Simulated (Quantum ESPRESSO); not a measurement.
A run of Quantum ESPRESSO 7.5:

The input pw.in:

```
&CONTROL
  calculation = 'vc-relax'
  prefix = 'pwscf'
  outdir = './tmp'
  pseudo_dir = './pseudo'
  tprnfor = .true.
  tstress = .true.
  disk_io = 'low'
  nstep = 40
  forc_conv_thr = 0.0004
  etot_conv_thr = 1d-05
/
&SYSTEM
  ibrav = 0
  nat = 2
  ntyp = 2
  ecutwfc = 69
  nbnd = 27
  occupations = 'smearing'
  smearing = 'fd'
  degauss = 0.00367493
/
&ELECTRONS
  conv_thr = 4d-10
  electron_maxstep = 120
  mixing_beta = 0.5
/
&IONS
  ion_dynamics = 'bfgs'
/
&CELL
  cell_dynamics = 'bfgs'
  press = 300
  press_conv_thr = 0.3
/
ATOMIC_SPECIES
Pd   106.4200 Pd_ONCV_PBE-1.0.oncvpsp.upf
Au   196.9666 Au_ONCV_PBE-1.0.oncvpsp.upf
CELL_PARAMETERS angstrom
   3.0511124600    0.0000000000    0.0000000000
  -1.5255562300    2.6423409000    0.0000000000
   0.0000000000    0.0000000000    4.5750164600
ATOMIC_POSITIONS angstrom
Pd     0.0000000000    0.0000000000    2.2875082300
Au     1.5255562453    0.8807802912    0.0000000000
K_POINTS automatic
10 10 6 0 0 0
```

Potentials or basis: SSSP 1.3 efficiency PBE.

The run is started by

```sh
$ OMP_NUM_THREADS=1 mpirun -n 2 pw.x -nk 2 -in pw.in > pw.out
```

Hardware: 2 MPI ranks on Arm Neoverse V1, with other jobs on the host.

**Question.** How long does it take, and how much memory?

**Answer.** It took 2.5 min on 2 MPI ranks on Arm Neoverse V1 (shared host), peak memory 0.18 GiB a rank. Counts: scf iterations 66, k pools 2, bands 27, ion steps 7, k points 56, g dense 19269.
